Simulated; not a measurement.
All-electron LAPW under LDA, scalar-relativistic, energies extrapolated to zero smearing. Slabs are 1×1 cells cut from bulk crystals relaxed on PAW files, with atoms then relaxed, 16 to 20 Å of vacuum, a dipole correction, k spacings of 0.16 to 0.26 Å⁻¹ and smearing of 0.02 to 0.1 eV, without spin–orbit coupling or spin polarisation. The bulk type named needn't be the stable one, and no reconstruction is allowed.

```
                     slab  area (Å²)  γ (J/m²)  Φ (eV)  Δd12 (%)
diamond C (110), 2 layers       8.82      3.26       ?     -51.8
diamond C (111), 6 layers       5.40      0.44       –     -99.9
diamond C (110), 3 layers       8.82      5.83    6.05     -10.5
diamond C (111), 2 layers       5.40         ?       –    -100.0
```

Question: Fill in "Φ (eV)" for the row "diamond C (110), 2 layers".

Answer: 3.68.

Question: Fill in "γ (J/m²)" for the row "diamond C (111), 2 layers".

Answer: 0.19.

Cost: 12 timed runs behind this (inputs of 2 to 6 atoms) took 3.3 s to 1.8 min of wall time each (median 26 s), on 1 to 2 threads of various Arm Neoverse and Intel Xeon processors. The hosts were shared, and the program was a development build.
